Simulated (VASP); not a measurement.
# Si3Ge (R3m) in VASP: a series of runs, part 2 of 3

VASP 6.6.1. Earlier steps stand in the parts before.

### 3 Single point, PBE

This run uses another cell than the first one, of 21.17 Å³/atom, 1.022 times its volume.

INCAR reads:

```
SYSTEM = Si3Ge
PREC = Accurate ; ENCUT = 520
EDIFF = 1E-6 ; ISMEAR = -1
SIGMA = 0.02 ; LREAL = .FALSE.
LASPH = .TRUE. ; NELM = 100
ALGO = Fast ; ISIF = 2
LWAVE = .FALSE. ; LCHARG = .FALSE.
GGA = PE ; NBANDS = 21
```

KPOINTS reads:

```
Automatic mesh
0
G
  8 8 8
  0 0 0
```

POSCAR reads:

```
Si3Ge
1.0
    1.9564933497      1.1295819621      6.3865322291
   -1.9564933497      1.1295819621      6.3865322291
    0.0000000000     -2.2591639242      6.3865322291
Si Ge
3 1
Direct
    1.0016055265      0.0016055265      0.0016055265
    0.4984313415      0.4984313415      0.4984313415
    0.3750055377      0.3750055377      0.3750055377
    0.8749575943      0.8749575943      0.8749575943
```

Potentials or basis: VASP PAW PBE potentials, release 64 (Si, Ge_d).

Launch:

```
$ cat potpaw_PBE.64/Si/POTCAR potpaw_PBE.64/Ge_d/POTCAR > POTCAR
$ mpirun -np 1 vasp_std > vasp.out
```

OUTCAR:

```text
SYSTEM = Si3Ge
   PREC = Accurate
   ENCUT = 520
   EDIFF = 1E-6
   ISMEAR = -1
   LREAL = .FALSE.
   LASPH = .TRUE.
   NELM = 100
   ISIF = 2
   GGA = PE

 ion  position               nearest neighbor table
   1  0.002  0.002  0.002-   3 2.39   3 2.39   3 2.39   4 2.43
   2  0.498  0.498  0.498-   3 2.36   4 2.41   4 2.41   4 2.41
   3  0.375  0.375  0.375-   2 2.36   1 2.39   1 2.39   1 2.39
   4  0.875  0.875  0.875-   2 2.41   2 2.41   2 2.41   1 2.43

  LATTYP: Found a trigonal (rhomboedric) cell.
 ALAT       =     6.7743350633
 COS(alpha) =     0.8331779702

  Lattice vectors:

 A1 = (   1.9564933497,   1.1295819621,   6.3865322291)
 A2 = (  -1.9564933497,   1.1295819621,   6.3865322291)
 A3 = (   0.0000000000,  -2.2591639242,   6.3865322291)

Analysis of symmetry for initial positions (statically):
=====================================================================
 Subroutine PRICEL returns:
 Original cell was already a primitive cell.

 Routine SETGRP: Setting up the symmetry group for a
 trigonal (rhombohedral) supercell.

 Subroutine GETGRP returns: Found  6 space group operations
 (whereof  6 operations were pure point group operations)
 out of a pool of 12 trial point group operations.

The static configuration has the point symmetry C_3v.

Analysis of symmetry for dynamics (positions and initial velocities):
=====================================================================
 Subroutine PRICEL returns:
 Original cell was already a primitive cell.

 Routine SETGRP: Setting up the symmetry group for a
 trigonal (rhombohedral) supercell.

 Subroutine GETGRP returns: Found  6 space group operations
 (whereof  6 operations were pure point group operations)
 out of a pool of 12 trial point group operations.

The dynamic configuration has the point symmetry C_3v.

 Subroutine INISYM returns: Found  6 space group operations
 (whereof  6 operations are pure point group operations),
 and found     1 'primitive' translations

----------------------------------------------------------------------------------------

                                     Primitive cell

  volume of cell :      84.6862

  direct lattice vectors                    reciprocal lattice vectors
     1.956493350  1.129581962  6.386532229     0.255559264  0.147547210  0.052193165
    -1.956493350  1.129581962  6.386532229    -0.255559264  0.147547210  0.052193165
     0.000000000 -2.259163924  6.386532229     0.000000000 -0.295094419  0.052193165

  length of vectors
     6.774335063  6.774335063  6.774335063     0.299674562  0.299674562  0.299674562

  position of ions in fractional coordinates (direct lattice)
     0.001605527  0.001605527  0.001605527
     0.498431342  0.498431342  0.498431342
     0.375005538  0.375005538  0.375005538
     0.874957594  0.874957594  0.874957594

  ion indices of the primitive-cell ions
   primitive index   ion index
                 1           1
                 2           2
                 3           3
                 4           4

----------------------------------------------------------------------------------------

 KPOINTS: Automatic mesh

Automatic generation of k-mesh.
 Grid dimensions read from file:
 generate k-points for:    8    8    8

 Generating k-lattice:

  Cartesian coordinates                     Fractional coordinates (reciprocal lattice)
     0.031944908  0.018443401  0.006524146     0.125000000 -0.000000000  0.000000000
    -0.031944908  0.018443401  0.006524146    -0.000000000  0.125000000  0.000000000
     0.000000000 -0.036886802  0.006524146     0.000000000  0.000000000  0.125000000

  Length of vectors
     0.037459320  0.037459320  0.037459320

  Shift w.r.t. Gamma in fractional coordinates (k-lattice)
     0.000000000  0.000000000  0.000000000

 Subroutine IBZKPT returns following result:
 ===========================================

 Found     65 irreducible k-points:

 Following reciprocal coordinates:
            Coordinates               Weight
  0.000000  0.000000  0.000000      1.000000
  0.125000  0.000000  0.000000      6.000000
  0.250000  0.000000  0.000000      6.000000
  0.375000  0.000000  0.000000      6.000000
  0.500000  0.000000  0.000000      3.000000
  0.125000  0.125000  0.000000      6.000000
[... 16 lines left out ...]
  0.250000  0.125000  0.125000      6.000000
  0.375000  0.125000  0.125000      6.000000
 [... further k-points ...]
   k-points           NKPTS =     65   k-points in BZ     NKDIM =     65   number of bands    NBANDS=     21
   number of dos      NEDOS =    301   number of ions     NIONS =      4
   total plane-waves  NPLWV = 125000
   dimension x,y,z NGX =    50 NGY =   50 NGZ =   50
   dimension x,y,z NGXF=   100 NGYF=  100 NGZF=  100
   ions per type =               3   1
   NGX,Y,Z   is equivalent  to a cutoff of  12.27, 12.27, 12.27 a.u.
   NGXF,Y,Z  is equivalent  to a cutoff of  24.54, 24.54, 24.54 a.u.
 SYSTEM =  Si3Ge
   PREC   = accura    normal or accurate (medium, high low for compatibility)
   ISTART =      0    job   : 0-new  1-cont  2-samecut
   ICHARG =      2    charge: 1-file 2-atom 10-const
   ISPIN  =      1    spin polarized calculation?
   LNONCOLLINEAR =      F non collinear calculations
   LSORBIT =      F    spin-orbit coupling
   LASPH  =      T    aspherical Exc in radial PAW
   ENCUT  =  520.0 eV  38.22 Ry    6.18 a.u.  12.60 12.60 12.60*2*pi/ulx,y,z
   NELM   =    100;   NELMIN=  2; NELMDL= -5     # of ELM steps
   EDIFF  = 0.1E-05   stopping-criterion for ELM
   LREAL  =      F    real-space projection
   EDIFFG = 0.1E-04   stopping-criterion for IOM
   NSW    =      0    number of steps for IOM
   IBRION =     -1    ionic relax: 0-MD 1-quasi-New 2-CG
   NFREE  =      0    steps in history (QN), initial steepest desc. (CG)
   ISIF   =      2    stress and relaxation
   ISYM   =      2    0-nonsym 1-usesym 2-fastsym
   POTIM  = 0.5000    time-step for ionic-motion
   TEBEG  =    0.0;   TEEND  =   0.0 temperature during run
   PSTRESS=    0.0 pullay stress
   NELECT =      26.0000    total number of electrons
   NUPDOWN=      -1.0000    fix difference up-down
   EMIN   =  10.00;   EMAX   =-10.00  energy-range for DOS
   EFERMI =   0.00;   METHOD = LEGACY
   ISMEAR =    -1;   SIGMA  =   0.02  broadening in eV -4-tet -1-fermi 0-gaus
   EFERMI_NEDOS =   21; number of points for ismear=-14 and -15
   IALGO  =     68    algorithm
   IMIX   =      4    mixing-type and parameters
     AMIX     =   0.40;   BMIX     =  1.00
     AMIX_MAG =   1.60;   BMIX_MAG =  1.00
  volume/ion in A,a.u.               =      21.17       142.87
  Fermi-wavevector in a.u.,A,eV,Ry     =   1.104405  2.087023 16.595174  1.219711
  Thomas-Fermi vector in A             =   2.240878
   LORBIT       =      0    0 simple, 1 ext, 2 COOP (PROOUT), +10 PAW based schemes
   GGA     = PE    functional components
   LHFCALC =     F    Hartree Fock is set to
   AEXX    =    0.0000 exact exchange contribution
   IVDW    =     0    specifies the selected vdW correction
   LEPSILON=     F    determine dielectric tensor
   LRPA    =     F    only Hartree local field effects (RPA)
 non-spin polarized calculation
 RMM-DIIS sequential band-by-band and
  energy-cutoff  :      520.00
  volume of cell :       84.69
 maximum number of plane-waves:      2304
   NGX = 25   NGY = 25   NGZ = 25

 number of electron      26.0000002 magnetization

 Free energy of the ion-electron system (eV)
  ---------------------------------------------------
  ext. energy  EPLUGINS =         0.00000000
  ---------------------------------------------------
  free energy    TOTEN  =       -20.72773785 eV

  energy without entropy =      -20.72773784  energy(sigma->0) =      -20.72773785

 E-fermi :   5.6753     XC(G=0):  -9.4555

 val. band max:        5.3900925594   @ k =   0.0000   0.0000   0.0000
 cond. band min:       5.9862710798   @ k =  -0.3750  -0.3750   0.2500
 fundamental gap:      0.5961785204
 Fermi energy:         5.6752907351

 k-point     1 :       0.0000    0.0000    0.0000
  band No.  band energies     occupation
      1     -18.8174      2.00000
      2     -18.8138      2.00000
      3     -18.8138      2.00000
      4     -18.7891      2.00000
      5     -18.7891      2.00000
      6      -6.6625      2.00000
[... 550 lines left out ...]
      5     -18.7878      2.00000
      6      -5.8399      2.00000
[... 13 lines left out ...]
     20      10.7214      0.00000
     21      11.8865      0.00000

 [... further k-points ...]

------------------------ aborting loop because EDIFF is reached ----------------------------------------

  FORCE on cell =-STRESS in cart. coord.  units (eV):
  Direction    XX          YY          ZZ          XY          YZ          ZX
  --------------------------------------------------------------------------------------
  -------------------------------------------------------------------------------------
  Total       -0.0744286     -0.0744286     -0.0718077      0.0000000     -0.0000000      0.0000000
  in kB       -1.4081141     -1.4081141     -1.3585288      0.0000000     -0.0000000      0.0000000
  external PRESSURE =      -1.3915856 kB  Pullay stress =       0.0000000 kB

 VOLUME and BASIS-vectors are now :
 -----------------------------------------------------------------------------
  energy-cutoff  :      520.00
  volume of cell :       84.69
      direct lattice vectors                 reciprocal lattice vectors
     1.956493350  1.129581962  6.386532229     0.255559264  0.147547210  0.052193165
    -1.956493350  1.129581962  6.386532229    -0.255559264  0.147547210  0.052193165
     0.000000000 -2.259163924  6.386532229     0.000000000 -0.295094419  0.052193165

 POSITION                                       TOTAL-FORCE (eV/Angst)
 -----------------------------------------------------------------------------------
      0.00000      0.00000      0.03076         0.000000     -0.000000     -0.000801
      0.00000      0.00000      9.54974         0.000000      0.000000      0.001516
      0.00000      0.00000      7.18495         0.000000      0.000000     -0.000179
      0.00000      0.00000     16.76383         0.000000      0.000000     -0.000536
 -----------------------------------------------------------------------------------
    total drift:                               -0.000000      0.000000      0.000261

  FREE ENERGIE OF THE ION-ELECTRON SYSTEM (eV)
  ---------------------------------------------------
  free  energy   TOTEN  =       -20.7277378477 eV

  energy  without entropy=      -20.7277378442  energy(sigma->0) =      -20.72773785
```

OSZICAR:

```text
N       E                     dE             d eps       ncg     rms          rms(c)
DAV:   1     0.154694936795E+03    0.15469E+03   -0.11930E+04  3424   0.197E+03
DAV:   2     0.151839032686E+01   -0.15318E+03   -0.14551E+03  2923   0.541E+02
DAV:   3    -0.201916845385E+02   -0.21710E+02   -0.21498E+02  3329   0.106E+02
DAV:   4    -0.209926219870E+02   -0.80094E+00   -0.80035E+00  3373   0.216E+01
DAV:   5    -0.210114989554E+02   -0.18877E-01   -0.18876E-01  3485   0.369E+00    0.610E+00
RMM:   6    -0.208155750811E+02    0.19592E+00   -0.83063E-02  3486   0.160E+00    0.370E+00
RMM:   7    -0.207239657333E+02    0.91609E-01   -0.19317E-01  3665   0.230E+00    0.219E-01
RMM:   8    -0.207264458846E+02   -0.24802E-02   -0.16474E-02  3942   0.886E-01    0.124E-01
RMM:   9    -0.207274322201E+02   -0.98634E-03   -0.34576E-03  4090   0.417E-01    0.112E-01
RMM:  10    -0.207277341879E+02   -0.30197E-03   -0.68349E-04  3859   0.173E-01    0.485E-02
RMM:  11    -0.207277292785E+02    0.49094E-05   -0.24191E-04  4080   0.911E-02    0.273E-02
RMM:  12    -0.207277348893E+02   -0.56107E-05   -0.49885E-05  4019   0.411E-02    0.345E-02
RMM:  13    -0.207277358961E+02   -0.10068E-05   -0.97807E-06  3447   0.230E-02    0.553E-02
RMM:  14    -0.207277379305E+02   -0.20344E-05   -0.12627E-05  3766   0.295E-02    0.672E-02
RMM:  15    -0.207277378477E+02    0.82740E-07   -0.14285E-06  2750   0.928E-03
   1 F= -.20727738E+02 E0= -.20727738E+02  d E =-.352589E-08
```

stdout:

```text
POSCAR found type information on POSCAR SiGe
 POSCAR found :  2 types and       4 ions
 scaLAPACK will be used
 LDA part: xc-table for (Slater+PW92), standard interpolation
 POSCAR, INCAR and KPOINTS ok, starting setup
 FFT: planning ... GRIDC
 FFT: planning ... GRID_SOFT
 FFT: planning ... GRID
 WAVECAR not read
 entering main loop
```

Run time: 2.4 min. Hardware: 1 thread of Intel Xeon 6975P-C (Granite Rapids), shared host; peak memory 0.39 GiB.

Results:

| Item | Value |
| --- | --- |
| Free energy | -20.7277 eV |
| Pressure | -0.1 GPa |
| Band gap on the k mesh | 0.60 eV, indirect (least direct gap 1.05 eV) |

A k mesh can miss the band edges. A hybrid or GW would open this gap; PBE tends to underestimate it.

(Continued in part 3 of 3.)
